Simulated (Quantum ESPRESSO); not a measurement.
Runs of Quantum ESPRESSO 7.5 on Na2B. It takes space group P4/mmm (No. 123, tetragonal). The conventional cell has a = 4.078 Å, b = 4.078 Å, c = 2.686 Å, α = 90.00°, β = 90.00°, γ = 90.00°. Na (site symmetry mmm) has 4 B at 2.44 Å and 2 Na at 2.69 Å as nearest neighbours. B (site symmetry 4/mmm) is surrounded by 8 Na at 2.44 Å and 2 B at 2.69 Å. The cell was built by a generator and needn't be a form met in nature.

```tsv
task	level	potentials or basis	cell	k mesh	cutoff (eV)	smearing	form of the LDA correlation	most ionic steps	forc conv thr	etot conv thr	ion dynamics	gap on the mesh (eV)	pressure (GPa)
relaxation of cell and atoms	LDA	PseudoDojo 0.4.1 SR PBEsol standard	relaxed to 0.3 kbar	5 × 5 × 7	1197	methfessel-paxton 0.05 eV	PZ81	40	0.0004 Ry/bohr	1e-05 Ry	bfgs	none	1.8
single point	PBE+D3	GBRV 1.5 LDA	as given	7 × 7 × 10	612	cold 0.1 eV	-	-	-	-	-	none	18.2
relaxation of cell and atoms	PW91	SSSP 1.3 efficiency PBE	relaxed	5 × 5 × 7	748	methfessel-paxton 0.136 eV	-	-	-	-	-	none	0.0
single point	PBE	SSSP 1.3 efficiency PBE	as given	7 × 7 × 10	748	fermi-dirac 0.05 eV	-	-	-	-	-	none	(a)
```

Alike in all rows: no spin polarisation.

Q: Fill in the values left out.

A: (a) 19.9.

Caveats: the potentials were made for another functional, which shifts forces and pressure (some runs); so large a pressure means that the cell lies far from this level's equilibrium, or that cutoff or potentials fall short (some runs); pairwise dispersion overbinds metals, which lowers pressure and volume (some runs).

A gap of «none» marks a metal or a gap under the smearing width.

Wall times with 3 atoms in the input: PBE+D3 single point, 17 s; PBE single point, 24 s; LDA cell relaxation, 2.2 min; PW91 cell relaxation, 3 min. They ran on one thread of Intel Xeon Platinum 8488C (Sapphire Rapids). The times give a sense of scale, and aren't a controlled comparison. The hosts were shared, so the times are rough.
